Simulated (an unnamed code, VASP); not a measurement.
## One calculation of Ni, two programs

INCAR

```
  PREC = Accurate
  ENCUT = 520
  EDIFF = 1E-6
  ISMEAR = -1
  SIGMA = 0.1
  LREAL = False
  LASPH = True
  NELM = 60
  ALGO = Normal
  ISIF = 2
  LWAVE = False
  LCHARG = False
  GGA = PE
  NBANDS = 17
```

KPOINTS

```
Automatic mesh
0
Gamma
  15 15 8
```

Contents of POSCAR:

```
Ni
1.0
    1.2790130000      2.2153140000      0.0000000000
   -1.2790130000      2.2153140000      0.0000000000
    0.0000000000      0.0000000000      4.0054760000
Ni
2
Direct
    0.3333300000      0.3333400000      0.2500000000
    0.6666600000      0.6666700000      0.7500000000
```

Input for the unnamed code:

```yaml
crystal:
  lattice:
    - [1.279013, 2.215314, 0.0]
    - [-1.279013, 2.215314, 0.0]
    - [0.0, 0.0, 4.005476]
  atoms:
    - { symbol: Ni, position: [0.33333, 0.33334, 0.25] }
    - { symbol: Ni, position: [0.66666, 0.66667, 0.75] }
  symmetry: { tolerance: 0.0003 }
kpoints:
  mp_grid: { grid: [15, 15, 8], shift: [0, 0, 0] }
  band_path:
    path:
      - [0.0, 0.0, 0.0]
      - [0.5, 0.0, 0.0]
      - [0.66666667, 0.33333333, 0.0]
      - [0.0, 0.0, 0.0]
      - [0.0, 0.0, 0.5]
      - [0.5, 0.0, 0.5]
      - [0.66666667, 0.33333333, 0.5]
      - [0.0, 0.0, 0.5]
      - [0.5, 0.0, 0.5]
      - [0.5, 0.0, 0.0]
      - [0.66666667, 0.33333333, 0.5]
    npoints: 6
magnetization:
  spin_polarized: false
scf:
  occupations: { method: fermi_dirac }
  lower_state_search: "off"
  max_iter: 200
hamiltonian:
  pseudopotentials: { kind: paw }
  xc: pbe
basis:
  ecutwfc: 420
  fft_grid_basis: typed
output:
  forces: true
  stress: true
  eigenvalues: true
  bader: true
  populations: true
  elf: true
  write_potential: true
  volumetric_format: npy
  dos:
    e_range: [-12, 8]
    de: 0.05
    projected: { site_lists: { Ni: [Ni] } }
checkpoint:
  read: saved_state
```

The cell was built by a generator and needn't be a form met in nature.

Alike in both runs: task single point; functional PBE; k mesh 15 × 15 × 8; no spin polarisation.

|  | VASP | unnamed code |
| --- | --- | --- |
| version | VASP 6.6.1 | unnamed code |
| potentials or method | VASP PAW PBE potentials, release 64 (Ni) | PAW plane waves |
| plane-wave cutoff (eV) | 520 | 420 |
| occupations | fermi-dirac, width 0.1 eV | fermi-dirac |
| valence electrons in the cell | 20 | 36 |

|  | VASP | unnamed code | unnamed code less VASP |
| --- | --- | --- | --- |
| pressure (GPa) | -6.8 | -6.9 | -0.11 |
| largest component of the traceless stress (GPa) | 5.42 | 5.56 | +0.139 |

The two sets of potentials don't hold the same shells in valence. The unnamed code warned: «structure_snapped_to_symmetry».

Caveats: the run has no spin polarisation. Spin polarisation is off, so any magnetic state and its effect on volume and gap are missing.
